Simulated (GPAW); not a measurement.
Runs of GPAW 26.7.0 on As. It takes space group P6/mmm (No. 191, hexagonal). The conventional cell has a = 4.566 Å, b = 4.566 Å, c = 2.834 Å, α = 90.00°, β = 90.00°, γ = 120.00°. Around As (site symmetry -6m2) lie 5 As at 2.64 to 2.83 Å. The cell was built by a generator and needn't be a form met in nature.

```csv
level,gap on the mesh (eV),pressure (GPa),relaxed volume (Å³/atom)
revPBE+D3,none,0.0,(b)
revPBE+D3(op),none,0.0,(a)
revPBE+D3(BJ),none,0.0,23.84
revPBE,none,0.0,25.82
revPBE+D4,none,0.0,23.95
revPBE+D3(BJ)+ATM,none,0.0,23.93
```

Alike in all rows: task relaxation of cell and atoms; potentials or basis the program's PAW data sets (release 1.2.1) made for this functional, pw; no spin polarisation; cell relaxed; k mesh 6 × 6 × 8; cutoff (eV) 600; smearing fermi-dirac 0.05 eV.

**Question.** Fill in the values left out.

**Answer.** (a) 24.10; (b) 24.83.

Caveats: the real-space grid changes only in steps as the cell moves; pairwise dispersion overbinds metals, which lowers pressure and volume (some runs).

A k mesh can miss the band edges, and the runs leave out spin-orbit coupling on As.

A gap of «none» marks a metal or a gap under the smearing width.

Time and hardware: 6 timed runs behind this (inputs of 2 atoms) took 87 s to 1.8 min of wall time each (median 1.7 min), on one thread of Arm Neoverse V2. Among them: revPBE+D3 cell relaxation, 87 s; revPBE+D4 cell relaxation, 1.8 min. The times give a sense of scale, and aren't a controlled comparison. The hosts were shared, so the times are rough.
